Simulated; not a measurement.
**LaP$_{2}$Ir$_{2}$, a known structure type with other elements, at an estimated volume**

```
Ir P La
1.0
     6.67562    0.00000    0.00000
    -3.33781    5.78126    0.00000
     0.00000    0.00000    7.10080
Ir P La
6 6 3
Direct
  0.13500 0.00000 0.16670
  0.00000 0.13500 0.83337
  0.86500 0.86500 0.50003
  0.51980 0.00000 0.66670
  0.00000 0.51980 0.33337
  0.48020 0.48020 0.00003
  0.22790 0.88750 0.45810
  0.11250 0.34040 0.12477
  0.65960 0.77210 0.79143
  0.88750 0.22790 0.54190
  0.34040 0.11250 0.87523
  0.77210 0.65960 0.20857
  0.60340 0.00000 0.16670
  0.00000 0.60340 0.83337
  0.39660 0.39660 0.50003
```

The numbers come from plane-wave PAW DFT: PBEsol, no spin polarisation, 420 eV, 5×5×4 Γ-centred k points, gaussian occupations (width 0.0241 eV). Nothing was relaxed.

(1) What happens at the Fermi level?

(2) What does the stress say?

(3) Which element gives electrons and which takes them?

(4) Where is the largest force?

(5) Is it stable against the elements?

Origin: a known structure type with other elements, at an estimated volume, so it need not be a known compound. Caveats: many states at the Fermi level without spin polarisation, so a magnetic state may lie lower; f levels without a U or exact exchange are poorly placed.

Results:

(1) It is a metal, with about 12 states/eV a cell as the mean within 0.25 eV of the Fermi level, mostly Ir d (44 %), La d (20 %) and P p (20 %).

(2) The pressure is -1.1 GPa (compression positive), so with the atoms held at these fractions the cell would first shrink.

(3) Bader charges in e: La +1.55, P -0.22, Ir -0.61 to -0.50. In the mean La gives up most and Ir takes most.

(4) The largest is on Ir3 (and as large on other atoms): 0.79 eV/Å, components (0.40, 0.69, 0.00). It makes 57° with the line to a nearest neighbour, P10 at 2.37 Å.

(5) -1.02 eV an atom against the elements' usual phases (free molecules for gases, crystals otherwise, with no correction for O₂ or N₂), so it is bound against them; other compounds may still compete. Relaxing would lower it.

The run behind this (15 atoms in its input) took 2.5 min (wall time) on one thread (processor not recorded). The program was a development build.
